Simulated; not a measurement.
## Pa₂S (antifluorite structure)

Method: PBEsol, scalar-relativistic; collinear spin; PAW, 420 eV, Γ-centred 8×8×8 mesh, 0.05 eV Gaussian smearing. The datasets are the program's generated set soft_2.

```
Pa S
1.0
     0.00000    3.21968    3.21968
     3.21968    0.00000    3.21968
     3.21968    3.21968    0.00000
Pa S
2 1
Cartesian
  1.6098 1.6098 1.6098
  4.8295 4.8295 4.8295
  0.0000 0.0000 0.0000
```

The structure was built from a prototype; whether the compound forms in it isn't claimed.

Magnetic state: non-magnetic, site spin moments none.

Cell and atoms are those of this level's equilibrium.

The cell has space group Fm-3m (read at 0.01 Å). In it the stress is 0.00, 0.00, 0.00, 0.00, 0.00, 0.00 GPa and the largest force component 0.000 eV/Å. Each change below starts from this cell, without further relaxation. Stress is in GPa, positive in compression, in the order xx, yy, zz, yz, xz, xy; energies are counted from the cell above and are free energies with the smearing's entropy, which match forces and stress in a metal.

Task: What happens when atom 2 (Pa) is moved by 0.12 Å along x?

Result: The energy changes by 52.0 meV per cell, and the force on it along the shift is -0.861 eV/Å (−F/u = 7.18 eV/Å²). Stress: 0.26, 0.30, 0.30, 0.84, 0.00, 0.00.
| atom | Fx (eV/Å) | Fy | Fz |
| --- | --- | --- | --- |
| Pa1 | 0.485 | 0.000 | 0.000 |
| Pa2 | -0.861 | 0.000 | 0.000 |
| S3 | 0.376 | 0.000 | 0.000 |
In a harmonic crystal the energy would rise by −½F·u = ½ × 7.18 × 0.12² eV = 51.7 meV, which matches.

Task: What stress follows from an engineering strain of 3 % in xy, atoms carried along?

Result: 0.09, 0.09, -0.16, 0.00, 0.00, 0.67 GPa; the energy changes by -3.9 meV per cell.
```tsv
atom	Fx (eV/Å)	Fy	Fz
Pa1	0.000	0.000	-0.078
Pa2	0.000	0.000	0.078
S3	0.000	0.000	0.000
```
The stress changes with the wrong sign for a stable crystal (a clamped-atom constant of about -22 GPa), so the cell is unstable against this strain on this mesh; in a metal a finer mesh can change the sign.

Spin–orbit coupling, which matters for such heavy elements, is left out. The starting moments died out; a magnetic state reached from other starts isn't excluded. A displaced or strained copy of the relaxed cell lay 1.4 meV/atom lower, so the structure isn't a true minimum at this level, unless the mesh, which matters in a metal, makes it so.

Time and hardware: 3 timed runs behind this (inputs of 3 atoms) took 10 to 23 s of wall time each, on 4 threads of Arm Neoverse V2. Launch command: `dft run input.yaml --threads 4 --pin off --max-ram 4096MiB --backend cpu --events-out ev --progress --plain --runs-dir out`. The hosts were shared, and the program was a development build.
